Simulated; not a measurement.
**Run on AlPtAu**

System: AlPtAu (cadmium iodide prototype, strained and with displaced atoms), 3 atoms in the cell.

Input (lattice in Å, positions in fractions of it)
```yaml
crystal:
  lattice:
    - [3.303357, 0.071586, -0.065503]
    - [-1.589684, 3.041114, 0.054783]
    - [-0.106966, 0.041543, 5.363515]
  atoms:
    - { symbol: Al, position: [0.466105, 0.264156, 0.310381] }
    - { symbol: Au, position: [0.755009, 0.902978, 0.560152] }
    - { symbol: Pt, position: [1.115731, 0.581213, 1.056588] }
kpoints:
  mp_grid: { grid: [3, 3, 1] }
hamiltonian:
  xc: pbe
  pseudopotentials:
    kind: paw_fr
    paw:
      Al: "pseudopotentials/pbe/paw/dft_paw_generated_hard_1/Al.paw"
      Au: "pseudopotentials/pbe/paw/dft_paw_generated_hard_1/Au.paw"
      Pt: "pseudopotentials/pbe/paw/dft_paw_generated_hard_1/Pt.paw"
scf:
  occupations: { method: fermi_dirac, width: 0.15 }
  convergence: { dr2_threshold: "1e-9 eV" }
  max_iter: 300
output:
  forces: true
  stress: true
  eigenvalues: true
magnetization:
  noncollinear: true
  spin_orbit: true
```

The calculation used an electronic-structure code, PBE with spin–orbit coupling, plane waves, PAW datasets (generated hard set).

Output, in brief

```json
{
 "Plane-wave cutoff used": "700 eV",
 "Pressure": "15.56 GPa",
 "Largest force": "4.151 eV/Å on Au2",
 "Smearing term TS": "42.8 meV/atom",
 "Gap on the mesh": "none (metallic)",
 "Valence electrons": "76",
 "Irreducible k-points": "5",
 "CPU time": "roughly 50 core-seconds on a shared host"
}
```

```json
{"atom": "Al1", "Fx (eV/Å)": "-0.755", "Fy (eV/Å)": "-0.569", "Fz (eV/Å)": "-1.937"}
{"atom": "Au2", "Fx (eV/Å)": "1.292", "Fy (eV/Å)": "-0.305", "Fz (eV/Å)": "3.933"}
{"atom": "Pt3", "Fx (eV/Å)": "-0.538", "Fy (eV/Å)": "0.874", "Fz (eV/Å)": "-1.997"}
```

Stress tensor in GPa, compression positive:
```
11.18 -4.53  6.02
-4.53 11.80 -4.67
 6.02 -4.67 23.71
```

The stress includes the program's correction for the finite plane-wave basis.

The k-mesh is coarse, so these values belong to this mesh and can lie far from the converged ones. The elements were drawn onto a prototype; most such cells aren't known phases.
